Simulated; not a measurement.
# MgSe: a single-point run

Wanted: a converged single-point run for MgSe, and a check of what comes out. The structure is shown as the input types it. The cell is built on a prototype (CsCl type) and needn't be the phase found in nature.

Program: an electronic-structure code. Level of theory: density functional or hybrid calculation with the settings of its input, plane waves (as first typed). These are calculated values, not measurements.

10 further runs of the same task are left out: 2 for a known fault of the program, 8 that didn't finish.

## (1) The structure to begin with

The structure is cubic, space group Pm-3m (No. 221). Conventional cell: a = 3.430 Å, b = 3.430 Å, c = 3.430 Å, α = 90.00°, β = 90.00°, γ = 90.00°. Mg (site symmetry m-3m) is surrounded by 8 Se at 2.97 Å. Around Se (site symmetry m-3m) lie 8 Mg at 2.97 Å.

Coordinates:

```
Mg Se
1.0
     3.42987    0.00000    0.00000
     0.00000    3.42987    0.00000
     0.00000    0.00000    3.42987
Mg Se
1 1
Direct
  0.00000 0.00000 0.00000
  0.50000 0.50000 0.50000
```

## (2) The run

File input.yaml:

```yaml
crystal:
  lattice:
    - [3.4298717637, 0.0, 0.0]
    - [0.0, 3.4298717637, 0.0]
    - [0.0, 0.0, 3.4298717637]
  atoms:
    - { symbol: Mg, position: [0.0, 0.0, 0.0] }
    - { symbol: Se, position: [0.5, 0.5, 0.5] }
kpoints:
  mp_grid: { grid: [6, 6, 6] }
hamiltonian:
  xc: pbesol
scf:
  occupations: { method: fermi_dirac, width: 0.02 }
  n_extra_bands: 4
  max_iter: 51
output:
  forces: true
  stress: true
  eigenvalues: true
basis:
  ecutwfc: 160
```

Launch:

```
$ dft run input.yaml --threads 4 --pin off --max-ram 3686MiB --backend cpu --events-out ev --progress --plain --runs-dir out
```

Q: Will this input give a usable result? If not, why, and what should change?

The run converged and reported no error, with warnings (cutoff below recommended). Its log warns: «basis.ecutwfc = 160 eV is below the records' recommended 420 eV ...»

In the input, basis.ecutwfc is 160. With so few plane waves the basis is incomplete by a wide margin. The potentials' recommended cutoff is 420 eV.

Run again and compare: delete basis.ecutwfc (the default then holds).

Run times: of two timed runs behind this (inputs of 2 atoms), the shorter took 1.7 s of wall time and the longer 2.3 s, on 4 threads (processor not recorded). Of these: PBEsol single point, 2.3 s. The program was a development build.
